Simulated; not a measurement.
Input and output for hcp Cu (10-10), 6 layers: DFT, PBE, all-electron LAPW, scalar-relativistic. This run: Zn in place of Cu in the middle layer.

The slab is cut from a bulk crystal relaxed on PAW files (its atoms may have been relaxed since), whose type needn't be the stable one.

Command: `dft run input.yaml --threads 2 --pin off --max-ram 4096MiB --backend cpu --events-out ev --progress --plain --runs-dir out` It took 4.3 min on 2 threads of AMD EPYC 7R43 64-Core Processor (Zen 3), with other jobs on the host, peak memory 1.4 GiB.

```yaml
crystal:
  lattice:
    - [2.5589948731, 0.0, 0.0]
    - [0.0, 4.2211463337, 0.0]
    - [0.0, 0.0, 21.171]
  atoms:
    - { symbol: Cu, position: [0.25, 0.75, 0.3827577637] }
    - { symbol: Cu, position: [0.75, 0.25, 0.4108373295] }
    - { symbol: Zn, position: [0.75, 0.75, 0.4835258657] }
    - { symbol: Cu, position: [0.25, 0.25, 0.5164741297] }
    - { symbol: Cu, position: [0.25, 0.75, 0.5891626714] }
    - { symbol: Cu, position: [0.75, 0.25, 0.6172422399] }
kpoints:
  mp_grid: { grid: [14, 9, 1] }
scf:
  occupations: { method: fermi_dirac, width: 0.08 }
hamiltonian:
  xc: pbe
  pseudopotentials: { kind: all_electron, lapw: { basis_error: 0.001 } }
output:
  forces: true
  stress: true
  eigenvalues: true
efield:
  axis: 3
  amplitude: 0
  dipole_correction: true
```

Output:

```
LAPW: plane waves up to 9.077 Å⁻¹, error target 1.0e-3 eV per atom; small_component_spin mean_spin; Cu in spheres of 1.244 Å, 19 of its electrons in bands, Dirac shells []; Zn in spheres of 1.244 Å, 20 of its electrons in bands, Dirac shells [] (how accurate: hamiltonian.pseudopotentials.lapw.basis_error, Limitations)
Engine: dft
Pseudopotentials: kind: all_electron
Pseudopotential: Cu, LAPW, valence charge 19, lapw/all_electron/scalar/gaussian/Cu, Koelling and Harmon's equation, gaussian nucleus
Pseudopotential: Zn, LAPW, valence charge 20, lapw/all_electron/scalar/gaussian/Zn, Koelling and Harmon's equation, gaussian nucleus
Functional definition: PBE
  parameter kappa = 0.804
  parameter beta = 0.06672455060314922
  exchange = pbe_x(kappa = kappa, mu = beta*pi^2/3)
  correlation = pbe_c(beta = beta)
Crystal: 6 atoms, lattice volume = 228.687 Å³
Basis set: ecut = 313.93787158216406 eV, 2899 PW (Γ), exchange–correlation at level 2
Bands: 69, of which v1, the nominal top of the filled ones, is band 58 counted from 1 (57 counted from 0)
Symmetry: 4 space group operations
Space group: Pmm2 (ITA 25), of the structure as read, at distance tolerance 6.1e-5 Å
k-points: 40 of 126
Non-local potential: Cu, projectors of the file, none
Non-local potential: Zn, projectors of the file, none
Initial density: superposition of atomic densities (neutral atoms: chi_scale 0, normalization atom)
Initial wavefunctions: plane waves of lowest kinetic energy (no species holds an atomic orbital)
Functional: x = pbe(κ = 0.804, μ = 0.2195149727645171), c = pbe(β = 0.06672455060314922)
iter 1 solved again at ethr=1.21e-3 eV; its pass at ethr=1.00e-1 eV (dr2=1.40e0 eV) is discarded
SCF iter   1: F=—  HF=-274046.812549 eV  |F-HF|=—  |Δ(HF+E_count)|=         —  Δρ=2.89e-2  dr2=1.41e0  ethr=1.21e-3  p=0.000 e·Å  D=4.62e-9 V/Å  ΔV_dip=-0.00 eV  dr2_dipole=5.52e-4  V_vac-E_F(+/−)=4.39/4.39 eV  ⟨swp⟩=2.1  Hψ=18105  notcnv=0
efield: sawtooth ramp at fractional position 0.9500 (placed from the atoms, in the widest stretch of the axis that holds none; the zero of the levels goes with the place), width 0.1000; the density the first Hamiltonian is built on has a dipole p = 0.000 e·Å; the dipole correction subtracts the counter field D = 2.99e-9 V/Å, which shifts the + side's vacuum level by -0.00 eV against the − side's; the planar-averaged density in the ramp window peaks in size at 5.1e-7 e/Å³
preconditioner: auto → LDOS  [metal: Δε(μ)=0.055 eV  Ē_g=7.979 eV  σ=0.080 eV  W_gap=0.17  n_scr=42 (ndim 8)  ℏωp=20.1 eV  f_vac=0.634  D(μ)=3.31/eV (n_scr^D=20)  β→1.0]
SCF iter   2: F=—  HF=-274055.570912 eV  |F-HF|=—  |Δ(HF+E_count)|=    8.76e0  Δρ=1.42e-2  dr2=9.56e-1  ethr=1.21e-3  p=0.003 e·Å  D=2.25e-3 V/Å  ΔV_dip=-0.05 eV  dr2_dipole=6.57e-7  V_vac-E_F(+/−)=4.06/4.10 eV  ⟨swp⟩=3.2  Hψ=9996  notcnv=0  recentre
SCF iter   3: F=—  HF=-274042.920005 eV  |F-HF|=—  |Δ(HF+E_count)|=    1.27e1  Δρ=6.60e-3  dr2=1.52e-1  ethr=8.31e-4  p=-0.000 e·Å  D=-5.05e-5 V/Å  ΔV_dip=0.00 eV  dr2_dipole=1.82e-2  V_vac-E_F(+/−)=4.83/4.83 eV  ⟨swp⟩=3.3  Hψ=10001  notcnv=0
SCF iter   4: F=—  HF=-274042.842983 eV  |F-HF|=—  |Δ(HF+E_count)|=         —  Δρ=3.00e-3  dr2=1.69e-2  ethr=1.32e-4  p=-0.003 e·Å  D=-2.69e-3 V/Å  ΔV_dip=0.06 eV  dr2_dipole=7.03e-4  V_vac-E_F(+/−)=4.76/4.70 eV  ⟨swp⟩=3.0  Hψ=8313  notcnv=0
the basis was enlarged: its passes take 584.1 KiB over the memory plan, 2 of 2 planned eigensolver slots
SCF iter   5: F=—  HF=-274042.801086 eV  |F-HF|=—  |Δ(HF+E_count)|=   4.19e-2  Δρ=1.61e-3  dr2=6.61e-3  ethr=1.47e-5  p=0.000 e·Å  D=1.13e-4 V/Å  ΔV_dip=-0.00 eV  dr2_dipole=9.87e-4  V_vac-E_F(+/−)=4.72/4.72 eV  ⟨swp⟩=3.0  Hψ=8063  notcnv=0
SCF iter   6: F=—  HF=-274042.803824 eV  |F-HF|=—  |Δ(HF+E_count)|=   2.74e-3  Δρ=5.76e-4  dr2=7.38e-4  ethr=5.74e-6  p=0.000 e·Å  D=1.46e-4 V/Å  ΔV_dip=-0.00 eV  dr2_dipole=6.95e-5  V_vac-E_F(+/−)=4.69/4.69 eV  ⟨swp⟩=2.0  Hψ=7829  notcnv=0
SCF iter   7: F=—  HF=-274042.803124 eV  |F-HF|=—  |Δ(HF+E_count)|=   7.00e-4  Δρ=2.04e-4  dr2=1.26e-4  ethr=6.42e-7  p=0.001 e·Å  D=6.44e-4 V/Å  ΔV_dip=-0.01 eV  dr2_dipole=1.61e-5  V_vac-E_F(+/−)=4.68/4.69 eV  ⟨swp⟩=2.9  Hψ=7878  notcnv=0
iter 8 solved again at ethr=9.05e-9 eV; its pass at ethr=1.10e-7 eV (dr2=1.04e-5 eV) is discarded
SCF iter   8: F=—  HF=-274042.803221 eV  |F-HF|=—  |Δ(HF+E_count)|=   9.74e-5  Δρ=6.53e-5  dr2=1.04e-5  ethr=9.05e-9  p=0.001 e·Å  D=7.12e-4 V/Å  ΔV_dip=-0.02 eV  dr2_dipole=1.73e-7  V_vac-E_F(+/−)=4.67/4.69 eV  ⟨swp⟩=2.0  Hψ=13527  notcnv=0
SCF iter   9: F=—  HF=-274042.803226 eV  |F-HF|=—  |Δ(HF+E_count)|=   4.94e-6  Δρ=3.80e-5  dr2=3.68e-6  ethr=9.03e-9  p=0.001 e·Å  D=7.63e-4 V/Å  ΔV_dip=-0.02 eV  dr2_dipole=1.07e-8  V_vac-E_F(+/−)=4.67/4.68 eV  ⟨swp⟩=3.0  Hψ=7922  notcnv=0
SCF iter  10: F=—  HF=-274042.803231 eV  |F-HF|=—  |Δ(HF+E_count)|=   4.85e-6  Δρ=1.24e-5  dr2=4.95e-7  ethr=3.20e-9  p=0.001 e·Å  D=7.85e-4 V/Å  ΔV_dip=-0.02 eV  dr2_dipole=6.71e-10  V_vac-E_F(+/−)=4.67/4.68 eV  ⟨swp⟩=3.0  Hψ=8047  notcnv=0
SCF iter  11: F=—  HF=-274042.803231 eV  |F-HF|=—  |Δ(HF+E_count)|=   6.51e-7  Δρ=2.98e-6  dr2=2.49e-8  ethr=4.31e-10  p=0.001 e·Å  D=8.01e-4 V/Å  ΔV_dip=-0.02 eV  dr2_dipole=2.79e-10  V_vac-E_F(+/−)=4.67/4.68 eV  ⟨swp⟩=3.0  Hψ=8152  notcnv=0
SCF iter  12: F=-274042.803231 eV  HF=-274042.803231 eV  |F-HF|=9.08e-9  |Δ(HF+E_count)|=   7.39e-9  Δρ=1.50e-6  dr2=5.41e-9  ethr=2.17e-11  p=0.001 e·Å  D=8.03e-4 V/Å  ΔV_dip=-0.02 eV  dr2_dipole=7.94e-12  V_vac-E_F(+/−)=4.67/4.68 eV  ⟨swp⟩=3.0  Hψ=7991  notcnv=0
SCF 1 converged in 12 iterations: F = -274042.803231 eV  dr2 = 5.41e-9
SCF converged after 12 iterations
Free energy (F): -274042.803231 eV
Harris-Foulkes:  -274042.803231 eV  (|F-HF|=9.08e-9)
Internal energy: -274042.760113 eV  (E = F + TS)
E sigma→0 (E₀):  -274042.781672 eV
Entropy (-TS):   -0.043119 eV (-7.186 meV/atom)
Fermi energy:    2.079098 eV
Dipole field:    D = 0.000803 V/Å  (p = 0.001014 e·Å, saw-weighted, corrected)
Work function:   Φ+ = 4.6662 eV   Φ− = 4.6832 eV
Levels:          The Fermi level and band energies are counted from a zero that moves with the ramp; work functions are not
--- Per-component energies (eV) ---
  E_band       = -3957.085493
  E_kinetic    = 278814.003008
  E_xc         = -11152.124240
  E_efield     = 0.000000  (sawtooth field / dipole correction)
  E_electrostatic = -541704.638881  (all electrons and nuclei)
  E_smearing   = -0.043119  (= −TS)
  E_closure    = 0.000000  (closes the sum)
  E_atoms      = -274024.577189  (free atoms, spherical and without spin; not in F)
  Σ components = -274042.803231   (vs F -274042.803231, Δ=0.00e0)
  Basis errors (estimates in eV, not in F): energy 3.1e-4 per atom: plane waves 3.0e-4 (1.7e-4 summed), levels above the bands 1.4e-43, relativity 6.7e-8, radial functions 8.9e-6, core shells 1.7e-10; eigenvalues (radial functions only) 4.3e-7; not estimated: angular momenta, meshes, grids; target (lapw.basis_error) 1.0e-3; muffin-tin radii Cu 1.244 Å, Zn 1.244 Å
--- Forces (eV/Å), atoms counted from 1 ---
  atom   1  Cu     0.00000000     0.00000000    -0.27272170
  atom   2  Cu     0.00000000     0.00000000    -0.21924568
  atom   3  Zn     0.00000000     0.00000000     0.08857525
  atom   4  Cu     0.00000000     0.00000000     0.11126541
  atom   5  Cu     0.00000000     0.00000000     0.20525420
  atom   6  Cu     0.00000000     0.00000000     0.08689845
  max |Σ_I F_I| component: 2.59e-5 eV/Å
--- Stress (GPa, compression-positive) ---
        0.283246       0.000000       0.000000
        0.000000      -0.090977       0.000000
        0.000000       0.000000       1.194048
  P = ⅓ Tr σ = 0.4621 GPa (4.621 kbar)
--- Band table (eV; the first three rows and the last of 40) ---
  k-point 0: bands = ["-124.2755", "-110.7549", "-110.4461", "-110.4082", "-110.2411", "-110.0787", "-78.4398", "-78.4173", "-78.4168", "-68.1552", "-68.1100", "-68.1016", "-67.8312", "-67.8262", "-67.8118", "-67.7991", "-67.7640", "-67.7419", "-67.6196", "-67.6104", "-67.6044", "-67.4693", "-67.4692", "-67.4150", "-7.5074", "-5.9590", "-5.5715", "-5.4016", "-5.0536", "-4.9814", "-4.9753", "-3.1083", "-2.1773", "-2.0498", "-1.9224", "-1.7457", "-1.5172", "-1.1945", "-0.7860", "-0.7092", "-0.6601", "-0.6066", "-0.5883", "-0.5251", "-0.4774", "-0.4146", "-0.3111", "-0.2828", "-0.2358", "-0.0886", "-0.0726", "0.0534", "0.1352", "0.3222", "0.4914", "0.6344", "0.7062", "1.6317", "1.7820", "4.1387", "4.7272", "5.2966", "6.4875", "6.6213", "6.8746", "6.8762", "8.1537", "8.2546", "8.9108"]
  k-point 1: bands = ["-124.2755", "-110.7549", "-110.4461", "-110.4082", "-110.2411", "-110.0787", "-78.4398", "-78.4174", "-78.4168", "-68.1552", "-68.1100", "-68.1016", "-67.8308", "-67.8254", "-67.8118", "-67.7991", "-67.7639", "-67.7421", "-67.6197", "-67.6112", "-67.6042", "-67.4698", "-67.4692", "-67.4149", "-7.4067", "-5.9495", "-5.5668", "-5.4452", "-4.9841", "-4.9705", "-4.9156", "-3.0607", "-2.3086", "-2.0626", "-1.9432", "-1.7357", "-1.5538", "-1.1239", "-0.8086", "-0.7367", "-0.6760", "-0.6082", "-0.5818", "-0.5713", "-0.4982", "-0.4677", "-0.3094", "-0.3028", "-0.1995", "-0.0661", "0.0207", "0.0548", "0.1234", "0.3912", "0.4848", "0.6075", "0.6766", "1.0922", "1.8831", "3.2396", "5.3104", "5.4017", "6.0870", "6.6954", "6.8731", "7.6097", "8.2484", "8.6031", "9.6702"]
  k-point 2: bands = ["-124.2755", "-110.7549", "-110.4461", "-110.4081", "-110.2411", "-110.0788", "-78.4398", "-78.4174", "-78.4168", "-68.1552", "-68.1101", "-68.1016", "-67.8296", "-67.8234", "-67.8116", "-67.7992", "-67.7636", "-67.7424", "-67.6200", "-67.6133", "-67.6039", "-67.4710", "-67.4693", "-67.4148", "-7.1163", "-5.9161", "-5.5625", "-5.4947", "-4.9866", "-4.9625", "-4.5823", "-3.0878", "-2.6324", "-2.1306", "-1.9547", "-1.6957", "-1.5445", "-1.0538", "-0.8982", "-0.8150", "-0.7563", "-0.6598", "-0.5538", "-0.5377", "-0.5201", "-0.5073", "-0.3244", "-0.3093", "-0.1976", "-0.0298", "0.0559", "0.0765", "0.0983", "0.4547", "0.5043", "0.5403", "0.5860", "0.6024", "1.9195", "2.1606", "4.2942", "5.4088", "6.9886", "7.0589", "7.6025", "7.9039", "8.9035", "9.0587", "9.8766"]
  k-point 39: bands = ["-124.2730", "-110.7503", "-110.4415", "-110.4035", "-110.2366", "-110.0742", "-78.4725", "-78.4146", "-78.4141", "-68.1577", "-68.1501", "-68.1045", "-67.8685", "-67.8245", "-67.8213", "-67.8189", "-67.7941", "-67.7378", "-67.6710", "-67.6098", "-67.5995", "-67.5224", "-67.4672", "-67.4107", "-5.8475", "-5.7918", "-5.2967", "-5.2690", "-5.0809", "-2.4113", "-2.3212", "-2.2501", "-2.0838", "-2.0308", "-1.8963", "-1.6228", "-1.3716", "-1.2319", "-1.0944", "-0.8141", "-0.8003", "-0.5795", "-0.5741", "-0.3581", "-0.2421", "-0.1174", "-0.0651", "-0.0330", "0.0804", "0.3021", "0.5091", "0.5179", "0.6062", "0.7037", "1.8314", "1.9330", "2.3975", "2.8110", "2.9733", "3.0482", "6.5224", "6.7934", "7.0615", "7.5057", "7.9819", "8.2757", "9.5585", "9.8446", "11.0034"]
```

The cell is 1×1, so reconstructions are forbidden.
